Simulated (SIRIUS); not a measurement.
# AgAu (P4/mmm) in SIRIUS: settings compared

One crystal, AgAu, is run at these levels: PW91, AM05, N12, APBE, PBEint; tasks: single point.

Program: SIRIUS 7.12.0. These are calculated values, not measurements. Logs are shortened: lines on timing, memory, paths and dates and some standing lists are left out, and cuts for length are marked. The log counts tension as positive stress, the text compression.

## (1) The structure

The structure is tetragonal, space group P4/mmm (No. 123). The conventional cell has a = 3.057 Å, b = 3.057 Å, c = 4.295 Å, α = 90.00°, β = 90.00°, γ = 90.00°. Ag (site symmetry 4/mmm) has 8 Au at 3.05 Å and 4 Ag at 3.06 Å as nearest neighbours. Au (site symmetry 4/mmm) has 8 Ag at 3.05 Å and 4 Au at 3.06 Å as nearest neighbours.

The cell was built by a generator and needn't be a form met in nature.

## (2) Single point, PW91

sirius.json reads:

```json
{
  "control": {
    "processing_unit": "cpu",
    "verbosity": 2,
    "num_bands_to_print": 28,
    "print_forces": true,
    "print_stress": true
  },
  "parameters": {
    "electronic_structure_method": "pseudopotential",
    "xc_functionals": ["XC_GGA_X_PW91", "XC_GGA_C_PW91"],
    "gk_cutoff": 9.1,
    "pw_cutoff": 18.2,
    "ngridk": [5, 5, 3],
    "shiftk": [0, 0, 0],
    "smearing": "fermi_dirac",
    "smearing_width": 0.0018374661,
    "num_bands": 28,
    "num_mag_dims": 0,
    "num_dft_iter": 100,
    "energy_tol": 1e-08,
    "density_tol": 1e-06
  },
  "iterative_solver": {
    "type": "davidson",
    "min_tolerance": 1e-10
  },
  "mixer": {
    "type": "anderson",
    "beta": 0.7,
    "max_history": 8
  },
  "settings": {
    "tol_ne": 1e-10,
    "pseudo_grid_cutoff": 6.5
  },
  "unit_cell": {
    "lattice_vectors": [
      [5.777611463621, 0.0, 0.0],
      [0.0, 5.777611463621, 0.0],
      [0.0, 0.0, 8.116927357228]
    ],
    "atom_coordinate_units": "lattice",
    "atom_types": ["Ag", "Au"],
    "atom_files": {
      "Ag": "Ag.json",
      "Au": "Au.json"
    },
    "atoms": {
      "Ag": [
        [0.0, 0.0, 0.0]
      ],
      "Au": [
        [0.5, 0.5, 0.5]
      ]
    }
  }
}
```

Potentials or basis: PseudoDojo 0.4.1 PBE standard (scalar relativistic).

Command:

```console
$ upf_to_json Ag.upf
$ upf_to_json Au.upf
$ OMP_NUM_THREADS=1 sirius.scf --input=sirius.json --output=out.json --task=0
```

Standard output:

```text
[info] SIRIUS version : 7.12.0
[info] number of MPI ranks           : 1
[info] MPI grid                      : 1 1
[info] maximum number of OMP threads : 1
[fft] FFT context for density and potential
[fft] =====================================
[fft]   comm size                             : 1
[fft]   plane wave cutoff                     : 18.2
[fft]   grid size                             : 36 36 50   total : 64800
[fft]   grid limits                           : -17 18   -17 18   -24 25
[fft]   number of G-vectors within the cutoff : 13790
[fft]   local number of G-vectors             : 13790
[fft]   number of G-shells                    : 2057
[fft] FFT context for coarse grid
[fft] =====================================
[fft]   comm size                             : 1
[fft]   plane wave cutoff                     : 18.2
[fft]   grid size                             : 36 36 50   total : 64800
[fft]   grid limits                           : -17 18   -17 18   -24 25
[fft]   number of G-vectors within the cutoff : 13790
[fft]   local number of G-vectors             : 13790
[fft]   number of G-shells                    : 2057
[unit cell] lattice vectors
[unit cell]   a1 :       5.7776114636      0.0000000000      0.0000000000
[unit cell]   a2 :       0.0000000000      5.7776114636      0.0000000000
[unit cell]   a3 :       0.0000000000      0.0000000000      8.1169273572
[unit cell] reciprocal lattice vectors
[unit cell]   b1 :       1.0875056841      0.0000000000      0.0000000000
[unit cell]   b2 :       0.0000000000      1.0875056841      0.0000000000
[unit cell]   b3 :       0.0000000000      0.0000000000      0.7740842108
[unit cell] unit cell volume :       270.94948185 [a.u.^3]
[unit cell] 1/sqrt(omega)    :         0.06075134
[unit cell] MT volume        :         0.00000000 ( 0.00%)
[unit cell] IT volume        :       270.94948185 (100.00%)
[unit cell] number of atom types : 2
[unit cell] type id : 0 symbol : Ag mt_radius :  15.370000 num_atoms : 1
[unit cell] type id : 1 symbol : Au mt_radius :  13.550000 num_atoms : 1
[unit cell] total number of atoms : 2
[unit cell] number of symmetry classes : 2
[unit cell] number of PAW atoms : 0
[unit cell] atom id  type id  class id             position                      vector_field
[unit cell] ------------------------------------------------------------------------------------------
[unit cell]      0        0        0      0.00000   0.00000   0.00000      0.00000   0.00000   0.00000
[unit cell]      1        1        1      0.50000   0.50000   0.50000      0.00000   0.00000   0.00000
[unit cell] atom id         position (Cartesian, a.u.)
[unit cell] ---------------------------------------------
[unit cell]      0       0.000000    0.000000    0.000000
[unit cell]      1       2.888806    2.888806    4.058464
[unit cell] class id : 0 atom id : 0
[unit cell] class id : 1 atom id : 1
[unit cell] minimum bond length:     5.758604
[unit cell] total number of pseudo wave-functions: 20
[sym] space group number   : 123
[sym] international symbol : P4/mmm
[sym] Hall symbol          : -P 4 2
[... 276 lines left out ...]
[find] Total energy                   :    -303.42344453 (Ha),    -606.84688905 (Ry)
[find] Free energy (E-TS)             :    -303.42370120 (Ha),    -606.84740241 (Ry)
[find] band gap (eV)                  :       0.00000000
[find] Efermi                         :       0.53934829
[find] iteration : 10, RMS (target) : 2.0697e-06 (1.0000e-06) , energy difference (target) : -3.3452e-09 (1.0000e-08)
[find] bands are converged : true
[find] iterative solver converged : false
[find] +------------------------------+
[find] | SCF iteration  11 out of 100|
[find] +------------------------------+
[diagonalize] iterative solver tolerance (occupied, empty): 2.06969e-07 2.06969e-07
[diagonalize] average number of iterations: 2.33333
[diagonalize] Lowest band energies
[diagonalize] ik:    0   -3.303976   -2.805879   -1.516284   -1.513886   -1.513886   -1.462911   -1.462724   -1.462724    0.282032    0.355449    0.360256    0.407375    0.407375    0.409888    0.437109    0.443731    0.477268    0.480099    0.480099    0.620618    0.752753    0.912498    0.912498    1.118201    1.158999    1.116872    1.218680    1.218680
[diagonalize] ik:    1   -3.303957   -2.805849   -1.516208   -1.514598   -1.513830   -1.463275   -1.462886   -1.462686    0.309084    0.365462    0.375845    0.401394    0.413703    0.417289    0.431309    0.446318    0.447422    0.464057    0.474288    0.683606    0.732988    0.808238    0.958853    1.080773    1.096593    1.143833    1.195186    1.269473
[diagonalize] ik:    2   -3.303925   -2.805799   -1.516086   -1.515747   -1.513739   -1.464164   -1.462846   -1.462626    0.365374    0.383439    0.394681    0.403826    0.409257    0.414771    0.422814    0.428467    0.444732    0.460338    0.490641    0.602066    0.805856    0.811195    0.919529    0.959398    1.075080    1.129944    1.179065    1.232459
[diagonalize] ik:    3   -3.303937   -2.805818   -1.516139   -1.514543   -1.514542   -1.463243   -1.463219   -1.462854    0.333651    0.377489    0.385714    0.389969    0.413946    0.425337    0.429594    0.432300    0.448708    0.455206    0.479172    0.726195    0.741044    0.803966    0.855712    1.097356    1.098219    1.133216    1.138558    1.199925
[diagonalize] ik:    4   -3.303906   -2.805768   -1.516026   -1.515692   -1.514453   -1.464110   -1.463161   -1.462802    0.370559    0.380005    0.384007    0.387958    0.406898    0.419190    0.447207    0.448333    0.454168    0.470771    0.495405    0.625727    0.807971    0.827737    0.912757    0.939165    0.963480    1.031113    1.203436    1.204769
[diagonalize] ...
[diagonalize] ik:    7   -3.303957   -2.805848   -1.516204   -1.514603   -1.513825   -1.463269   -1.462912   -1.462691    0.335221    0.371511    0.389413    0.405806    0.415650    0.416284    0.422590    0.430501    0.446628    0.459011    0.475100    0.535133    0.815325    0.939233    0.989765    1.014550    1.117948    1.142268    1.158124    1.248275
[diagonalize] ik:    8   -3.303925   -2.805799   -1.516117   -1.515770   -1.513737   -1.464135   -1.462830   -1.462626    0.348039    0.364028    0.402101    0.409043    0.412272    0.414698    0.441710    0.458508    0.463840    0.473395    0.485098    0.596883    0.653435    0.766728    1.040116    1.100735    1.103546    1.112097    1.150611    1.178771
[diagonalize] ik:    9   -3.303937   -2.805818   -1.516145   -1.514554   -1.514533   -1.463229   -1.463229   -1.462867    0.357475    0.390499    0.393416    0.394836    0.399616    0.412711    0.430051    0.431284    0.448961    0.457487    0.477999    0.569206    0.835151    0.860002    0.945986    0.980360    1.013850    1.180382    1.244950    1.272674
[diagonalize] ik:   10   -3.303906   -2.805768   -1.516051   -1.515703   -1.514448   -1.464096   -1.463165   -1.462794    0.365357    0.375432    0.396345    0.401753    0.413131    0.425526    0.427532    0.432518    0.459879    0.474879    0.528696    0.639939    0.670086    0.783591    0.928486    1.016772    1.045988    1.062363    1.135561    1.164338
[diagonalize] ik:   11   -3.303874   -2.805719   -1.515945   -1.515598   -1.515590   -1.464034   -1.464034   -1.462736    0.371759    0.378845    0.380603    0.387401    0.418574    0.425041    0.442115    0.455969    0.460325    0.484261    0.599269    0.703089    0.722791    0.783786    0.821799    0.855706    0.914125    0.966561    1.170722    1.257954
[find] Charges and magnetic moments
[find] --------------------------------------------------------------------------------
[find] total charge          : 38.000000
[find] Energy
[find] --------------------------------------------------------------------------------
[find] valence_eval_sum               :     -20.78949983
[find] <rho|V^{XC}>                   :     -38.08579409
[find] <rho|E^{XC}>                   :     -49.35772682
[find] <mag|B^{XC}>                   :       0.00000000
[find] <rho|V^{H}>                    :     136.69498973
[find] one-electron contribution      :    -119.39869546 (Ha),    -238.79739093 (Ry)
[find] hartree contribution           :      68.34749487
[find] xc contribution                :     -49.35772682
[find] ewald contribution             :    -203.01451501
[find] PAW contribution               :       0.00000000
[find] smearing (-TS)                 :      -0.00025668
[find] SCF correction                 :      -0.00000210
[find] Total energy                   :    -303.42344453 (Ha),    -606.84688905 (Ry)
[find] Free energy (E-TS)             :    -303.42370120 (Ha),    -606.84740241 (Ry)
[find] band gap (eV)                  :       0.00000000
[find] Efermi                         :       0.53934829
[find] iteration : 11, RMS (target) : 5.3494e-07 (1.0000e-06) , energy difference (target) : -4.1672e-10 (1.0000e-08)
[find] bands are converged : true
[find] iterative solver converged : false
[find] converged after 12 SCF iterations!
[find] Charges and magnetic moments
[find] --------------------------------------------------------------------------------
[find] total charge          : 38.000000
[find] Energy
[find] --------------------------------------------------------------------------------
[find] valence_eval_sum               :     -20.78949983
[find] <rho|V^{XC}>                   :     -38.08579409
[find] <rho|E^{XC}>                   :     -49.35772682
[find] <mag|B^{XC}>                   :       0.00000000
[find] <rho|V^{H}>                    :     136.69498973
[find] one-electron contribution      :    -119.39869546 (Ha),    -238.79739093 (Ry)
[find] hartree contribution           :      68.34749487
[find] xc contribution                :     -49.35772682
[find] ewald contribution             :    -203.01451501
[find] PAW contribution               :       0.00000000
[find] smearing (-TS)                 :      -0.00025668
[find] SCF correction                 :      -0.00000210
[find] Total energy                   :    -303.42344453 (Ha),    -606.84688905 (Ry)
[find] Free energy (E-TS)             :    -303.42370120 (Ha),    -606.84740241 (Ry)
[find] band gap (eV)                  :       0.00000000
[find] Efermi                         :       0.53934829
[ground_state] === stress tensor components [kbar] ===
[ground_state] === stress_kin ===
[ground_state] -69097.953353    0.000000   -0.000000
[ground_state]     0.000000-69097.953353   -0.000000
[ground_state]    -0.000000   -0.000000-69061.374816
[ground_state] === stress_har ===
[ground_state] -24731.144939    0.000000    0.000000
[ground_state]     0.000000-24731.144939   -0.000000
[ground_state]     0.000000   -0.000000-24752.742610
[ground_state] === stress_ewald ===
[ground_state] 73502.100843    0.000000    0.000000
[ground_state]     0.00000073502.100843    0.000000
[ground_state]     0.000000    0.00000073438.827811
[ground_state] === stress_vloc ===
[ground_state] 14233.866821    0.000000    0.000000
[ground_state]     0.00000014233.866821    0.000000
[ground_state]     0.000000    0.00000014288.731818
[ground_state] === stress_xc ===
[ground_state] -11670.743558    0.000000    0.000000
[ground_state]     0.000000-11670.743558    0.000000
[ground_state]     0.000000    0.000000-11670.330479
[ground_state] === stress_core ===
[ground_state] 24816.527937    0.000000   -0.000000
[ground_state]     0.00000024816.527937    0.000000
[ground_state]    -0.000000    0.00000024815.489488
[ground_state] === stress_nonloc ===
[ground_state] -6952.284324    0.000000    0.000000
[ground_state]     0.000000-6952.284324    0.000000
[ground_state]     0.000000    0.000000-6962.610602
[ground_state] === stress_us_nl ===
[ground_state] -6952.284324    0.000000    0.000000
[ground_state]     0.000000-6952.284324    0.000000
[ground_state]     0.000000    0.000000-6962.610602
[ground_state] === stress_total ===
[ground_state]   100.369428    0.000000   -0.000000
[ground_state]     0.000000  100.369428   -0.000000
[ground_state]    -0.000000   -0.000000   95.990610
[ground_state] ==== total Forces in Ha/bohr =====
[ground_state] atom:    0, force:       0.0000000      0.0000000      0.0000000
[... 14 lines left out ...]
[ground_state] atom:    0, force:       0.0000000      0.0000000      0.0000000
[ground_state] atom:    1, force:       0.0000000      0.0000000      0.0000000
[~DFT_ground_state] local op. applied: 8460
[~DFT_ground_state] evp. work count: 1231.64
[~DFT_ground_state] number of iterative solver steps: 262
```

It took 49 s on 1 thread of AMD EPYC, shared host; peak memory 0.21 GiB.

Results:

```
Free energy            : -8256.5795 eV
Pressure               : -9.9 GPa
Band gap on the k mesh : none (metal or under the smearing width)
```

Caveat: the k mesh is coarse (spacing up to 0.49 Å⁻¹), so the values aren't converged; the potentials were made for another functional, which shifts forces and pressure. The run has no spin-orbit coupling, so splittings on Au are missing.

(Part 1 of 3 ends here.)
